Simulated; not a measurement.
**NbTe2: one input, then a changed one**

The cell is built from the fluorite type as a first guess.

First run: DFT, PBE, PAW with the program's default frozen-core files, scalar-relativistic.

Command: `dft run input.yaml --threads 1 --pin off --max-ram 3072MiB --backend cpu --events-out ev --progress --plain --runs-dir out` The run took 14 s on 1 thread of Intel(R) Xeon(R) Platinum 8488C (Sapphire Rapids) (shared host).

```yaml
crystal:
  lattice:
    - [0.0, 3.2424318032, 3.2424318032]
    - [3.2424318032, 0.0, 3.2424318032]
    - [3.2424318032, 3.2424318032, 0.0]
  atoms:
    - { symbol: Nb, position: [0.0, 0.0, 0.0] }
    - { symbol: Te, position: [0.25, 0.25, 0.25] }
    - { symbol: Te, position: [0.75, 0.75, 0.75] }
kpoints:
  mp_grid: { grid: [9, 9, 9] }
scf:
  occupations: { method: fermi_dirac, width: 0.03 }
hamiltonian:
  xc: pbe
  pseudopotentials: { kind: paw }
output:
  forces: true
  stress: true
  write_density: true
  write_potential: true
  elf: true
  volumetric_format: npy
relax:
  f_tol: 0.005
  max_steps: 80
  cell: {}
```

Result: converged; relaxed volume 26.970 Å³/atom; 32 SCF iterations in all.

Spin polarisation is left out, and whether a magnetic state lies lower isn't shown here.

No spin–orbit coupling, which matters for the heavy atoms here.

The input is then changed:

```diff
@@ -12,4 +12,6 @@
 scf:
   occupations: { method: fermi_dirac, width: 0.03 }
+  n_extra_bands: 16
+  algorithm: direct_min
 hamiltonian:
   xc: pbe
@@ -18,11 +20,9 @@
   forces: true
   stress: true
-  write_density: true
-  write_potential: true
-  elf: true
-  volumetric_format: npy
 relax:
   f_tol: 0.005
   max_steps: 80
   cell: {}
+basis:
+  ecutwfc: "450 eV"
```

Question: Predict the outcome of the changed run.

Answer: It converged; energy at zero smearing -0.4 meV/atom from the first run; relaxed volume 26.971 Å³/atom; 21 SCF iterations in all.

The results part of its log:

```
basis re-selected at this cell: Δ(F+E_penalty+E_count) = -2.120e-3 eV, ΔP = -0.004 GPa vs the last step (what re-selecting the basis moved, of the pressure what is left beyond the Pulay correction that the steps carried, after the strain that the cell walked since its last selection, with what the two solves' SCF thresholds leave and, on support functions, any second-order correction that the steps lacked; it is no measure of the basis error at this ecutwfc). The dense FFT grid was sized anew with the basis: this SCF ran on 36×36×36 points, the steps before it on 32×32×32, so part of this shift can come from that change (see relax.cell in the input reference). This SCF's stress stands 1.69e-2 GPa from its target on what of the cell is left free (relax.cell.stress_tol is 5.00e-2 GPa) and its largest allowed force component is 7.42e-18 eV/Å (relax.f_tol is 5.00e-3 eV/Å): within both
SCF converged after 5 iterations
Stability not checked: this state was not tested for a lower state beside it, because a direct minimisation reached the state, and no test of it is asked (direct_minimisation; see scf.lower_state_search)
Free energy (F): -18512.091242 eV
Harris-Foulkes:  -18512.091242 eV  (|F-HF|=0.00e0)
Internal energy: -18512.067663 eV  (E = F + TS)
E sigma→0 (E₀):  -18512.079452 eV
Entropy (-TS):   -0.023579 eV (-7.860 meV/atom)
Fermi energy:    11.877456 eV
--- Per-component energies (eV) ---
  E_band       = -586.472186
  E_kinetic    = 754.178736
  E_local      = -3219.146151  (includes V_loc(G=0)·N_el)
  E_nonlocal   = -499.090096
  E_hartree    = 1833.020909
  E_xc         = -423.192246
  E_vxc        = -420.128789  (∫ρ·V_xc dr)
  E_paw        = -12398.880240  (= ΣΔE_a)
  E_vpaw       = -868.327662  (= ΣTr[D̂ρ^β])
  E_aug_tail   = -0.000014  (compensation charges beyond the density's cutoff)
  E_ewald      = -4558.958560
  E_smearing   = -0.023579  (= −TS)
  E_closure    = 0.000000  (closes the sum)
  Σ components = -18512.091242   (vs F -18512.091242, Δ=0.00e0)
--- Forces (eV/Å), atoms counted from 1 ---
  atom   1  Nb     0.00000000    -0.00000000    -0.00000000
  atom   2  Te    -0.00000000     0.00000000     0.00000000
  atom   3  Te     0.00000000    -0.00000000    -0.00000000
  max |Σ_I F_I| component: 1.16e-18 eV/Å
--- Stress (GPa, compression-positive) ---
        0.016894      -0.000000      -0.000000
       -0.000000       0.016894      -0.000000
       -0.000000      -0.000000       0.016894
  P = ⅓ Tr σ = 0.0169 GPa (0.169 kbar)
--- Band table (eV; the first three rows and the last of 35) ---
  k-point 0: bands = ["-43.4443", "-25.1639", "-25.1639", "-25.1573", "-25.1573", "-25.1573", "-25.1402", "-25.1402", "-25.1402", "-25.1217", "-25.1217", "-19.5093", "-19.5093", "-19.5093", "-1.3047", "2.5071", "7.2075", "7.2075", "7.2075", "11.4455", "11.4455", "11.7835", "11.7835", "11.7835", "15.2379", "15.2379", "15.2379", "15.2884", "15.2884", "15.2884", "16.3932", "18.9962", "19.7794", "19.7794", "26.0618", "26.0618", "26.0618", "27.6924", "27.6924"]
  k-point 1: bands = ["-43.4443", "-25.1627", "-25.1627", "-25.1567", "-25.1567", "-25.1563", "-25.1407", "-25.1406", "-25.1406", "-25.1230", "-25.1230", "-19.5113", "-19.5096", "-19.5096", "-1.2088", "2.3012", "7.2789", "7.2789", "7.5010", "10.8882", "10.8882", "11.2888", "12.2055", "12.2055", "14.1631", "14.7955", "14.7955", "15.9433", "15.9433", "16.2502", "17.0147", "19.5784", "19.9003", "19.9003", "25.6379", "25.6379", "25.9179", "26.1564", "27.3791"]
  k-point 2: bands = ["-43.4443", "-25.1591", "-25.1591", "-25.1551", "-25.1551", "-25.1538", "-25.1421", "-25.1419", "-25.1419", "-25.1266", "-25.1266", "-19.5164", "-19.5105", "-19.5105", "-0.9325", "1.8140", "7.4787", "7.4787", "8.1782", "10.2536", "10.2536", "10.2999", "12.3106", "12.3106", "13.4291", "14.7381", "14.7381", "16.7273", "16.7705", "16.7705", "18.3854", "20.2860", "20.2860", "21.1856", "23.6993", "24.3530", "24.3530", "26.4307", "27.8210"]
  k-point 34: bands = ["-43.4441", "-25.1558", "-25.1526", "-25.1525", "-25.1503", "-25.1478", "-25.1477", "-25.1441", "-25.1425", "-25.1333", "-25.1299", "-19.5223", "-19.5201", "-19.5155", "0.4079", "0.6343", "6.2674", "6.6476", "8.6705", "9.1639", "10.4003", "11.8753", "12.2412", "12.6675", "13.6843", "13.8746", "15.6796", "16.4570", "17.2416", "19.0390", "19.6307", "21.2383", "21.8669", "22.2434", "22.7874", "23.1737", "23.7808", "24.3931", "25.9884"]
--- Relaxed structure (4 steps of the walk, 4 accepted, 1 SCFs on fresh bases) ---
  F+E_penalty+E_count = -18512.09124181 eV   max|allowed force component| = 7.421e-18 eV/Å   (the final SCF, on the basis selected at the relaxed cell)
  cell:  # Å, volume = 80.9116 Å³
    - [7.625144632040235e-34, 3.4328929752003043, 3.4328929752003043]
    - [3.4328929752003043, -2.3982085009515216e-33, 3.4328929752003043]
    - [3.4328929752003043, 3.4328929752003043, -2.1416485575764273e-33]
  atoms:
    - { symbol: Nb, position: [-2.4524668250129395e-33, 3.448248398615842e-33, 1.910631382970227e-33] }
    - { symbol: Te, position: [0.25, 0.25, 0.25] }
    - { symbol: Te, position: [0.75, 0.75, 0.75] }
```
